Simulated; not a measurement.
input.yaml

```yaml
crystal:
  lattice:
    - [0.0, 5.37248662, 5.37248662]
    - [5.37248662, 0.0, 5.37248662]
    - [5.37248662, 5.37248662, 0.0]
  atoms:
    - { symbol: Cs, position: [0.125, 0.125, 0.125] }
    - { symbol: Cs, position: [0.875, 0.875, 0.875] }
hamiltonian:
  xc: lda
  pseudopotentials:
    kind: paw
    paw:
      Cs: "pseudopotentials/Cs.paw"
basis:
  ecutwfc: 420
  fft_grid_basis: typed
kpoints:
  mp_grid: { grid: [6, 6, 6], shift: [0, 0, 0] }
magnetization:
  spin_polarized: false
scf:
  occupations: { method: fermi_dirac, width: 0.1 }
  lower_state_search: "off"
output:
  stress: true
  write_density: true
  write_potential: true
  elf: true
  volumetric_format: npy
```

Output

```
Warning: the record states the generating functional pbe (its physics header spells it `PBE`), which answers neither for hamiltonian.xc's functional nor for the lda family's — results may be inconsistent (PPs are generated against a specific XC)
Engine: dft, aarch64-unknown-linux-gnu
Pseudopotentials: kind: paw
Pseudopotential: Cs, paw, valence charge 9, recommended cutoff 420 eV (normal) 
Functional definition: SPW92
  exchange = slater_x
  correlation = pw_c
Crystal: 2 atoms, lattice volume = 310.139 Å³
Basis set: ecut = 420 eV, 5985 PW (Γ)
Bands: 13, of which v1, the nominal top of the filled ones, is band 9 counted from 1 (8 counted from 0)
Symmetry: 48 space group operations
Space group: Fd-3m (ITA 227), of the structure as read, at distance tolerance 6.8e-5 Å
k-points: 16 of 216
Non-local potential: Cs, projectors of the file, l = 0: 3, l = 1: 2, l = 2: 2, l = 3: 2
PAW form: soft (Blöchl's): semilocal exchange-correlation on the pseudo side does not see the compensation charge
PAW frozen core: Cs, regenerated for the run's functional, and the local potential with it (the file was generated under x = pbe(κ = 0.804, μ = 0.2195149727645171), c = pbe(β = 0.06672455060314922))
PAW one-centre angular grid: Cs, 194 points (default); XC on 64 Gauss nodes
Initial density: superposition of atomic densities (neutral atoms: chi_scale 0, normalization atom), corrected by the library's trained network
Initial wavefunctions: pseudopotential atomic-orbital guess
Functional: x = slater, c = lda
SCF iter   1: F=—  HF=-11009.197105 eV  |F-HF|=—  |Δ(HF+E_count)|=         —  Δρ=1.72e-3  dr2=6.25e-3  ethr=1.77e-3  ⟨swp⟩=6.5  Hψ=1375  notcnv=0
SCF iter   2: F=—  HF=-11009.196624 eV  |F-HF|=—  |Δ(HF+E_count)|=   4.81e-4  Δρ=9.70e-4  dr2=2.02e-3  ethr=3.47e-5  ⟨swp⟩=2.5  Hψ=487  notcnv=0
SCF iter   3: F=—  HF=-11009.196993 eV  |F-HF|=—  |Δ(HF+E_count)|=   3.69e-4  Δρ=9.70e-5  dr2=5.66e-5  ethr=1.12e-5  ⟨swp⟩=2.1  Hψ=242  notcnv=0
SCF iter   4: F=—  HF=-11009.197014 eV  |F-HF|=—  |Δ(HF+E_count)|=   2.08e-5  Δρ=2.61e-5  dr2=4.11e-6  ethr=3.14e-7  ⟨swp⟩=3.0  Hψ=411  notcnv=0
SCF iter   5: F=—  HF=-11009.197022 eV  |F-HF|=—  |Δ(HF+E_count)|=   8.59e-6  Δρ=8.69e-6  dr2=5.00e-7  ethr=2.29e-8  ⟨swp⟩=2.0  Hψ=253  notcnv=0
SCF iter   6: F=-11009.197024 eV  HF=-11009.197024 eV  |F-HF|=4.26e-8  |Δ(HF+E_count)|=   1.03e-6  Δρ=1.79e-6  dr2=4.16e-8  ethr=5.56e-10  ⟨swp⟩=11.8  Hψ=1753  notcnv=0
SCF 1 converged in 6 iterations: F = -11009.197024 eV  dr2 = 4.16e-8
SCF converged after 6 iterations
Free energy (F): -11009.197024 eV
Harris-Foulkes:  -11009.197024 eV  (|F-HF|=4.26e-8)
Internal energy: -11009.136631 eV  (E = F + TS)
E sigma→0 (E₀):  -11009.166827 eV
Entropy (-TS):   -0.060392 eV (-30.196 meV/atom)
Fermi energy:    1.038763 eV
--- Per-component energies (eV) ---
  E_band       = -212.530330
  E_kinetic    = 281.507194
  E_local      = -983.734584  (includes V_loc(G=0)·N_el)
  E_nonlocal   = 65.669509
  E_hartree    = 359.550012
  E_xc         = -341.844390
  E_vxc        = -248.299109  (∫ρ·V_xc dr)
  E_paw        = -9806.086328  (= ΣΔE_a)
  E_vpaw       = -46.775543  (= ΣTr[D̂ρ^β])
  E_aug_tail   = -0.000002  (compensation charges beyond the density's cutoff)
  E_ewald      = -584.739153
  E_core_change = 0.541113  (= ΣΔE_core)
  E_smearing   = -0.060392  (= −TS)
  E_closure    = -0.000000  (closes the sum)
  Σ components = -11009.197024   (vs F -11009.197024, Δ=0.00e0)
--- Stress (GPa, compression-positive) ---
        0.001893      -0.000000       0.000000
        0.000000       0.001893       0.000000
        0.000000      -0.000000       0.001893
  P = ⅓ Tr σ = 0.0019 GPa (0.019 kbar)
--- Band table (eV; the first three rows and the last of 16) ---
  k-point 0: bands = ["-23.3043", "-23.2707", "-10.1015", "-10.1015", "-10.1015", "-9.9398", "-9.9398", "-9.9398", "-0.4296", "2.3083", "2.3083", "2.4220", "2.4220"]
  k-point 1: bands = ["-23.3027", "-23.2723", "-10.1062", "-10.1062", "-10.1007", "-9.9416", "-9.9350", "-9.9350", "-0.2945", "2.2003", "2.2003", "2.2144", "2.5440"]
  k-point 2: bands = ["-23.2986", "-23.2764", "-10.1149", "-10.1149", "-10.0994", "-9.9451", "-9.9261", "-9.9261", "0.0757", "1.5824", "2.1365", "2.1365", "2.3329"]
  k-point 15: bands = ["-23.2875", "-23.2875", "-10.1369", "-10.1369", "-10.0230", "-10.0230", "-9.9043", "-9.9043", "1.1414", "1.1414", "1.5108", "1.5108", "2.6669"]
```

Time and hardware: the run behind this (2 atoms in its input) needed 2.9 s (wall time) on 2 threads of Arm Neoverse V1. The host was shared, and the program was a development build.
